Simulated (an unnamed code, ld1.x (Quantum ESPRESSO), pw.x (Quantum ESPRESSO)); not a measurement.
**Re (Z = 75): does the TM potential hold in the solid?**

rhenium (Re), norm-conserving Troullier–Martins (Kleinman–Bylander form), made with ld1.x (Quantum ESPRESSO) 7.5 (PBE, scalar-relativistic). Core [Xe] 4f14, reference 5d5 6s2 6p0. Waves: 6s (bound): rc 2.30 bohr; 6p (bound, empty): rc 3.65 bohr; 5d (bound): rc 1.60 bohr. Local part: all-electron potential smoothed inside 3.00 bohr (lloc = -1). Core correction: Bessel-smoothed model core, default radius (core density twice the valence density).

Atomic tests: cutoffs needed: 35 Ry and 55 Ry (the cutoffs (Ry, on a coarse ladder) from which the occupation-weighted sum of valence levels, in a spherical-Bessel basis at the reference potential, stays within 10 and 1 mRy of its value at 400 Ry); ghost test: no extra level below or beside the all-electron valence levels (s, p, d, f tested) (spherical-Bessel basis up to 400 Ry, 20 bohr box); largest excitation error: -616 meV (all-electron minus pseudo) for 5d3 6s0 6p0, out of 7 test configurations.

Crystal test: diamond Re in pw.x 7.5, no spin, 8³ k-points, Fermi–Dirac smearing 0.01 Ry, cutoffs 70/280 Ry. The reference is all-electron LAPW (unnamed code) with the same functional, mesh and smearing; V0 and B0 come from Birch–Murnaghan fits to the pressures at five volumes. Errors are pseudo minus all-electron; Δ is the rms difference of the E(V) curves that follow from these fits, minima aligned, over ±6 % about the mean V0. Mesh and smearing are coarse, so the numbers serve the comparison and aren't converged zero-temperature values; the lattice is a test structure that the element need not adopt.

```json
{"V (Å³/atom)": "21.456", "P all-electron (GPa)": "9.93", "P pseudo (GPa)": "11.14"}
{"V (Å³/atom)": "22.020", "P all-electron (GPa)": "4.57", "P pseudo (GPa)": "5.81"}
{"V (Å³/atom)": "22.585", "P all-electron (GPa)": "-0.13", "P pseudo (GPa)": "1.13"}
{"V (Å³/atom)": "23.150", "P all-electron (GPa)": "-4.26", "P pseudo (GPa)": "-3.00"}
{"V (Å³/atom)": "23.714", "P all-electron (GPa)": "-7.88", "P pseudo (GPa)": "-6.63"}
```

All-electron: a0 = 5.652 Å (V0 = 22.57 Å³/atom), B0 = 176.6 GPa.

Pseudopotential: mean pressure error (GPa): +1.24; a0 (Å): 5.666; a0 error (%): +0.24; B0 error (%): -3.2; Δ (meV/atom): 6.2. The largest radius (3.65 bohr) exceeds half the bond length (2.31 bohr), so the spheres overlap, which is one possible source of error among others.

Problem. At the middle volume, how do free energy and pressure move when the wave cutoff is lowered (ecutrho kept at four times it)?

Solution.

```tsv
cutoff (Ry)	shift of F (meV/atom)	shift of P (GPa)
32	+73.5	-3.55
42	+23.9	+0.04
56	+7.7	-0.24
```

The run at the middle volume (29 k-points, 8 iterations) took about 24 s on one core of a shared host (Neoverse-V1, 32 threads, 247 GiB, load 26).
